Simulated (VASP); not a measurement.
Runs of VASP 6.6.1 on PdS2. The cell holds a slab with vacuum, 3 atoms: a = 3.512 Å, b = 3.512 Å, c = 32.000 Å, α = 90.00°, β = 90.00°, γ = 120.00°. The cell was built by a generator and needn't be a form met in nature.

```csv
cell,k mesh,smearing,gap on the mesh (eV),largest force (eV/Å)
"P-3m1, 113.91 Å³/atom",9 × 9 × 1,gaussian 0.02 eV,1.21,0.03
the clean substrate in the cell of the map,9 × 9 × 1,gaussian 0.05 eV,1.21,0.03
"P-3m1, 101.77 Å³/atom",9 × 9 × 1,gaussian 0.02 eV,0.55,0.38
"P-3m1, 101.77 Å³/atom",6 × 6 × 1,gaussian 0.1 eV,(a),0.38
```

Alike in all rows: task single point; level PBE+D3(BJ); potentials or basis VASP PAW PBE potentials, release 64 (Pd, S); no spin polarisation; cutoff (eV) 520.

Question: Estimate the missing entries.

Answer: (a) 0.86.

A k mesh can miss the band edges, and the runs leave out spin-orbit coupling on Pd.

Time and hardware: 4 timed runs behind this (PBE+D3(BJ) single point; inputs of 3 atoms) needed 75 s to 2.4 min of wall time each, on one MPI rank of Intel Xeon Platinum 8488C (Sapphire Rapids). The hosts were shared with other jobs, which can slow a run.
